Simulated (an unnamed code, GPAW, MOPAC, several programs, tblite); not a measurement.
## Many methods on one cell: BO (GaSe-type monolayer)

BO (GaSe-type monolayer), relaxed with r2SCAN in the unnamed code, was computed with several methods. The sheet's in-plane cell has a = 2.431 Å, b = 2.431 Å (γ = 120.0°), and its outermost atoms lie 2.90 Å apart along the normal. Around B lie 3 O at 1.51 Å and 1 B at 1.77 Å; around O lie 3 B at 1.51 Å. Computed, not measured; no magnetism was allowed, and whether the structure is a known phase isn't checked.

```cif
data_structure
_symmetry_space_group_name_H-M 'P 1'
_symmetry_Int_Tables_number 1
_cell_length_a 2.4315
_cell_length_b 2.4315
_cell_length_c 29.4683
_cell_angle_alpha 90.000
_cell_angle_beta 90.000
_cell_angle_gamma 120.000
_cell_volume 150.88
loop_
_atom_site_label
_atom_site_type_symbol
_atom_site_fract_x
_atom_site_fract_y
_atom_site_fract_z
_atom_site_occupancy
B1 B 0.33333 0.66667 0.40328 1
B2 B 0.33333 0.66667 0.34328 1
O1 O 0.66667 0.33333 0.42251 1
O2 O 0.66667 0.33333 0.32405 1
```
Periodic in the plane only; c spans the vacuum.

Gaps and times are for a single point on this cell. Times are rough, from shared hosts (Arm Neoverse V1), and each method has its own mesh and cell size. PM6 (MOPAC), PM7 (MOPAC), GFN1-xTB (tblite), GFN2-xTB (tblite) treat a cluster of cells at its zone centre, which samples few k points: where these miss a band edge, the gap comes out too large for that reason alone. Gaps from k meshes are read at a limited set of points (mesh, symmetry points, PBE's band edges), so each method's own least gap may be somewhat smaller. xTB and the PM methods were fitted mostly to molecules, and can miss a solid's gap by electronvolts. Minimal bases can be far off for gaps. GLLB-SC's gap includes the derivative discontinuity. d marks a direct gap, i an indirect one (no mark: not told apart).

| method | kind | gap (eV) | atoms computed | processor time |
| --- | --- | --- | --- | --- |
| GFN1-xTB (tblite) | tight binding | 8.34 | 64 | – |
| PM7 (MOPAC) | semi-empirical | 7.18 | 64 | – |
| light PBE (260 eV and a coarse mesh) | light plane-wave | 4.84 i | 4 | 2.1 s |
| GFN2-xTB (tblite) | tight binding | 7.64 | 64 | – |
| PBE/single zeta (GPAW) | small basis | 5.11 i | 4 | – |
| PBE | semilocal | 4.83 i | 4 | 7.9 s |
| PM6 (MOPAC) | semi-empirical | 6.12 | 64 | – |
| r2SCAN | semilocal | 5.38 i | 4 | 17 s |
| GLLB-SC (GPAW) | model potential | 7.19 | 4 | – |

Against r2SCAN (5.38 eV) and with closed or daggered gaps left aside, the nearest gap at the points sampled is that of PBE/single zeta (GPAW) (-0.27 eV) and the farthest that of GFN1-xTB (tblite) (+2.96 eV). r2SCAN is only a yardstick of convenience: semilocal gaps usually lie below measured ones, which GLLB-SC and hybrids aim to mend.
